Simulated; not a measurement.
# GeBr2: LAPW beside PAW

Aim: solve GeBr2 at one geometry with full-potential LAPW, frozen-core PAW and all-electron PAW on datasets made for the crystal, and see where they agree.

Method: DFT PBE, scalar-relativistic.

1 further run of the same task is left out (set aside as unsound or not needed).

### Step 1. Starting point

The structure is cubic, space group Fm-3m (No. 225). Conventional cell: a = 6.999 Å, b = 6.999 Å, c = 6.999 Å, α = 90.00°, β = 90.00°, γ = 90.00°. Ge (site symmetry m-3m) is surrounded by 8 Br at 3.03 Å. Br (site symmetry -43m) is surrounded by 4 Ge at 3.03 Å.

Coordinates:

```
CELL_PARAMETERS angstrom
0.00000 3.49951 3.49951
3.49951 0.00000 3.49951
3.49951 3.49951 0.00000
ATOMIC_POSITIONS crystal
Ge 0.00000 0.00000 0.00000
Br 0.25000 0.25000 0.25000
Br 0.75000 0.75000 0.75000
```

The structure (fluorite type) was typed from a prototype and relaxed by PAW; whether it is the ground state wasn't tested.

Atoms are numbered in the order of the input: Ge1, Br2, Br3.

### Step 2. Full-potential LAPW

File input.yaml:

```yaml
crystal:
  lattice:
    - [0.0, 3.4995133978, 3.4995133978]
    - [3.4995133978, 0.0, 3.4995133978]
    - [3.4995133978, 3.4995133978, 0.0]
  atoms:
    - { symbol: Ge, position: [0.0, 0.0, 0.0] }
    - { symbol: Br, position: [0.25, 0.25, 0.25] }
    - { symbol: Br, position: [0.75, 0.75, 0.75] }
kpoints:
  mp_grid: { grid: [11, 11, 11] }
  band_path:
    path:
      - [0.0, 0.0, 0.0]
      - [0.5, 0.0, 0.5]
      - [0.625, 0.25, 0.625]
      - [0.375, 0.375, 0.75]
      - [0.0, 0.0, 0.0]
      - [0.5, 0.5, 0.5]
      - [0.5, 0.25, 0.75]
      - [0.5, 0.0, 0.5]
    npoints: 8
scf:
  occupations: { method: fermi_dirac, width: 0.08 }
hamiltonian:
  xc: pbe
  pseudopotentials: { kind: all_electron, lapw: { basis_error: 0.001 } }
output:
  forces: true
  stress: true
  eigenvalues: true
  populations: true
  dos: { projected: true, de: 0.2, e_range: [-14, 8] }
```

Standard output:

```text
Ge: projections on atomic orbitals take those of the free atom 1s2 2s2 2p6 3s2 3p6 3d10 4s2 4p2, of charge +0.00 (hamiltonian.pseudopotentials.projection_atoms)
Br: projections on atomic orbitals take those of the free atom 1s2 2s2 2p6 3s2 3p6 3d10 4s2 4p5, of charge +0.00 (hamiltonian.pseudopotentials.projection_atoms)
LAPW: plane waves up to 6.634 Å⁻¹, error target 1.0e-3 eV per atom; small_component_spin mean_spin; Ge in spheres of 1.557 Å, 22 of its electrons in bands, Dirac shells []; Br in spheres of 1.473 Å, 25 of its electrons in bands, Dirac shells []
Engine: dft
Pseudopotentials: kind: all_electron
Pseudopotential: Ge, LAPW, valence charge 22, Koelling and Harmon's equation, gaussian nucleus
Pseudopotential: Br, LAPW, valence charge 25, Koelling and Harmon's equation, gaussian nucleus
Functional definition: PBE
  parameter kappa = 0.804
  parameter beta = 0.06672455060314922
  exchange = pbe_x(kappa = kappa, mu = beta*pi^2/3)
  correlation = pbe_c(beta = beta)
Crystal: 3 atoms, lattice volume = 85.714 Å³
Basis set: ecut = 167.65208311962002 eV, 411 PW (Γ), exchange–correlation at level 2
Bands: 44, of which v1, the nominal top of the filled ones, is band 36 counted from 1 (35 counted from 0)
Symmetry: 48 space group operations
Space group: Fm-3m (ITA 225), of the structure as read, at distance tolerance 4.4e-5 Å
k-points: 56 of 1331
Non-local potential: Ge, projectors of the file, none
Non-local potential: Br, projectors of the file, none
Initial density: superposition of atomic densities (chi_scale 0.1, normalization cell, long waves kept (reshape's long-wave potential 0.01 eV rms))
Initial wavefunctions: plane waves of lowest kinetic energy (no species holds an atomic orbital)
Functional: x = pbe(κ = 0.804, μ = 0.2195149727645171), c = pbe(β = 0.06672455060314922)
iter 1 solved again at ethr=1.45e-3 eV; its pass at ethr=1.00e-1 eV (dr2=1.05e0 eV) is discarded
SCF iter   1: F=—  HF=-198968.195980 eV  |F-HF|=—  |Δ(HF+E_count)|=         —  Δρ=2.24e-2  dr2=1.04e0  ethr=1.45e-3  ⟨swp⟩=2.0  Hψ=14907  notcnv=0
preconditioner: auto → Resta (q_TF=auto, 2.650 Å⁻¹)  ε∞=2.3  [insulator: Δε(μ)=2.717 eV  Ē_g=18.902 eV  σ=0.080 eV  W_gap=1.00  n_scr=26 (ndim 8)  ℏωp=21.2 eV  f_vac=0.190  D(μ)=0.00/eV (n_scr^D=0)  ε∞_Penn≈2.3]
iter 2 solved again at ethr=9.45e-5 eV; its pass at ethr=1.45e-3 eV (dr2=6.80e-2 eV) is discarded
SCF iter   2: F=—  HF=-198967.740500 eV  |F-HF|=—  |Δ(HF+E_count)|=   4.55e-1  Δρ=6.50e-3  dr2=6.80e-2  ethr=9.45e-5  ⟨swp⟩=2.0  Hψ=12605  notcnv=0
SCF iter   3: F=—  HF=-198967.736881 eV  |F-HF|=—  |Δ(HF+E_count)|=   3.62e-3  Δρ=4.12e-3  dr2=2.98e-2  ethr=9.44e-5  ⟨swp⟩=2.0  Hψ=7168  notcnv=0
SCF iter   4: F=—  HF=-198967.741638 eV  |F-HF|=—  |Δ(HF+E_count)|=   4.76e-3  Δρ=1.06e-3  dr2=1.41e-3  ethr=4.14e-5  ⟨swp⟩=2.0  Hψ=7278  notcnv=0
SCF iter   5: F=—  HF=-198967.742418 eV  |F-HF|=—  |Δ(HF+E_count)|=   7.80e-4  Δρ=2.66e-4  dr2=1.09e-4  ethr=1.96e-6  ⟨swp⟩=3.0  Hψ=7419  notcnv=0
SCF iter   6: F=—  HF=-198967.742502 eV  |F-HF|=—  |Δ(HF+E_count)|=   8.32e-5  Δρ=1.22e-4  dr2=2.72e-5  ethr=1.51e-7  ⟨swp⟩=3.0  Hψ=7404  notcnv=0
SCF iter   7: F=—  HF=-198967.742531 eV  |F-HF|=—  |Δ(HF+E_count)|=   2.92e-5  Δρ=5.13e-5  dr2=5.14e-6  ethr=3.78e-8  ⟨swp⟩=3.0  Hψ=7429  notcnv=0
SCF iter   8: F=—  HF=-198967.742542 eV  |F-HF|=—  |Δ(HF+E_count)|=   1.09e-5  Δρ=1.01e-5  dr2=1.89e-7  ethr=7.14e-9  ⟨swp⟩=3.0  Hψ=7516  notcnv=0
SCF iter   9: F=-198967.742542 eV  HF=-198967.742542 eV  |F-HF|=2.91e-9  |Δ(HF+E_count)|=   5.81e-7  Δρ=2.36e-6  dr2=1.12e-8  ethr=2.63e-10  ⟨swp⟩=3.0  Hψ=7594  notcnv=0
SCF 1 converged in 9 iterations: F = -198967.742542 eV  dr2 = 1.12e-8
NSCF: frozen V_eff on 57 k-points
SCF converged after 9 iterations
Free energy (F): -198967.742542 eV
Harris-Foulkes:  -198967.742542 eV  (|F-HF|=2.91e-9)
Internal energy: -198967.742541 eV  (E = F + TS)
E sigma→0 (E₀):  -198967.742542 eV
Entropy (-TS):   -0.000001 eV (-0.000 meV/atom)
Fermi energy:    6.698253 eV
--- Per-component energies (eV) ---
  E_band       = -5031.545662
  E_kinetic    = 203729.786957
  E_xc         = -7190.116961
  E_electrostatic = -395507.412538  (all electrons and nuclei)
  E_smearing   = -0.000001  (= −TS)
  E_closure    = 0.000000  (closes the sum)
  E_atoms      = -198958.855755  (free atoms, spherical and without spin; not in F)
  Σ components = -198967.742542   (vs F -198967.742542, Δ=0.00e0)
  Basis errors (estimates in eV, not in F): energy 4.0e-4 per atom: plane waves 3.7e-4 (2.1e-4 summed), levels above the bands 1.1e-54, relativity 5.6e-8, radial functions 3.2e-5, core shells 6.6e-12; eigenvalues (radial functions only) 1.8e-5; not estimated: angular momenta, meshes, grids; target (lapw.basis_error) 1.0e-3; muffin-tin radii Ge 1.557 Å, Br 1.473 Å
--- Forces (eV/Å), atoms counted from 1 ---
  atom   1  Ge    -0.00000000    -0.00000000     0.00000000
  atom   2  Br    -0.00000000     0.00000000     0.00000000
  atom   3  Br     0.00000000    -0.00000000     0.00000000
  max |Σ_I F_I| component: 4.63e-18 eV/Å
--- Stress (GPa, compression-positive) ---
        0.018169      -0.000000       0.000000
       -0.000000       0.018169       0.000000
        0.000000       0.000000       0.018169
  P = ⅓ Tr σ = 0.0182 GPa (0.182 kbar)
--- Band table (eV; the first three rows and the last of 56) ---
  k-point 0: bands = ["-225.2521", "-225.2521", "-160.6679", "-160.6679", "-160.6679", "-160.6679", "-160.6679", "-160.6679", "-157.9988", "-105.1297", "-105.1297", "-105.1297", "-53.9633", "-53.9633", "-53.9630", "-53.9630", "-53.9630", "-53.9628", "-53.9628", "-53.9628", "-53.9625", "-53.9625", "-18.8559", "-18.8559", "-18.8542", "-18.8542", "-18.8542", "-8.7689", "-7.3638", "-0.1472", "3.2203", "3.2203", "3.2203", "4.4060", "4.4060", "4.4060", "7.9624", "7.9624", "7.9624", "12.8739", "13.0560", "13.0560", "17.9341", "17.9341"]
  k-point 1: bands = ["-225.2521", "-225.2521", "-160.6679", "-160.6679", "-160.6679", "-160.6679", "-160.6679", "-160.6679", "-157.9988", "-105.1297", "-105.1297", "-105.1297", "-53.9633", "-53.9633", "-53.9630", "-53.9630", "-53.9630", "-53.9629", "-53.9628", "-53.9628", "-53.9626", "-53.9626", "-18.8559", "-18.8559", "-18.8542", "-18.8541", "-18.8541", "-8.7379", "-7.3879", "-0.2539", "3.1288", "3.2083", "3.2083", "4.3697", "4.3697", "4.6413", "7.9830", "8.0391", "8.0391", "13.1166", "13.1966", "13.1966", "17.3628", "17.8423"]
  k-point 2: bands = ["-225.2521", "-225.2521", "-160.6679", "-160.6679", "-160.6679", "-160.6679", "-160.6679", "-160.6679", "-157.9988", "-105.1297", "-105.1297", "-105.1297", "-53.9632", "-53.9632", "-53.9630", "-53.9630", "-53.9630", "-53.9629", "-53.9629", "-53.9629", "-53.9626", "-53.9626", "-18.8559", "-18.8559", "-18.8543", "-18.8541", "-18.8541", "-8.6473", "-7.4595", "-0.5272", "3.0372", "3.1811", "3.1811", "4.2679", "4.2679", "5.0516", "8.1494", "8.2604", "8.2604", "13.5796", "13.5796", "13.6913", "16.4838", "17.5267"]
  k-point 55: bands = ["-225.2521", "-225.2521", "-160.6679", "-160.6679", "-160.6679", "-160.6679", "-160.6679", "-160.6679", "-157.9988", "-105.1297", "-105.1297", "-105.1297", "-53.9631", "-53.9631", "-53.9630", "-53.9630", "-53.9629", "-53.9629", "-53.9629", "-53.9629", "-53.9627", "-53.9627", "-18.8559", "-18.8557", "-18.8545", "-18.8542", "-18.8536", "-7.9849", "-7.9416", "-1.8312", "1.7926", "3.0492", "3.5162", "4.5671", "5.4266", "5.5995", "9.1913", "9.3700", "9.3897", "13.1258", "15.1339", "15.3398", "15.5869", "17.0183"]
--- Löwdin populations: 3 sites ---
  site symbol       q [e]
     0     Ge     31.5528
     1     Br     35.1859
     2     Br     35.1859
  spilling = 0.000739 (of n_electrons = 102.000000)
```

It took 29 s on 1 thread, shared host.

This run gives: pressure 0.02 GPa; gap 1.79 eV, indirect from X to Γ–X.

At the corners of the path (eV, zero at the valence-band top):

```
point  band 33  band 34  band 35  band 36  band 37  band 38  band 39
    Γ    -2.54    -1.36    -1.36    -1.36     2.20     2.20     2.20
    X    -1.70    -0.38    -0.38     0.00     2.01     4.25     4.25
    U    -1.37    -1.23    -0.80    -0.12     3.14     3.75     3.89
    K    -1.37    -1.23    -0.80    -0.12     3.14     3.75     3.89
    Γ    -2.54    -1.36    -1.36    -1.36     2.20     2.20     2.20
    L    -2.61    -1.88    -1.88    -0.30     3.44     3.44     3.95
    W    -2.47    -1.22    -0.25    -0.15     3.52     3.52     3.61
    X    -1.70    -0.38    -0.38     0.00     2.01     4.25     4.25
```

States per cell in windows of 1 eV (zero at the valence-band top; grid of 0.20 eV, so sharp peaks spill over the borders):

```
from  to  total  Br 4p  Ge 4p  Ge 4s
 -10  -9   0.00   0.00   0.00   0.00
  -9  -8   0.00   0.00   0.00   0.00
  -8  -7   1.53   0.30   0.00   1.19
  -7  -6   0.47   0.05   0.00   0.39
  -6  -5   0.00   0.00   0.00   0.00
  -5  -4   0.01   0.00   0.00   0.00
  -4  -3   2.63   2.02   0.57   0.01
  -3  -2   2.69   2.11   0.51   0.02
  -2  -1   3.13   2.73   0.19   0.17
  -1   0   3.55   3.27   0.08   0.17
   0   1   0.00   0.00   0.00   0.00
   1   2   0.07   0.01   0.06   0.00
   2   3   1.56   0.29   1.14   0.00
   3   4   4.22   1.03   2.89   0.00
   4   5   0.15   0.04   0.11   0.00
   5   6   0.00   0.00   0.00   0.00
```

(Part 1 of 2 ends here.)
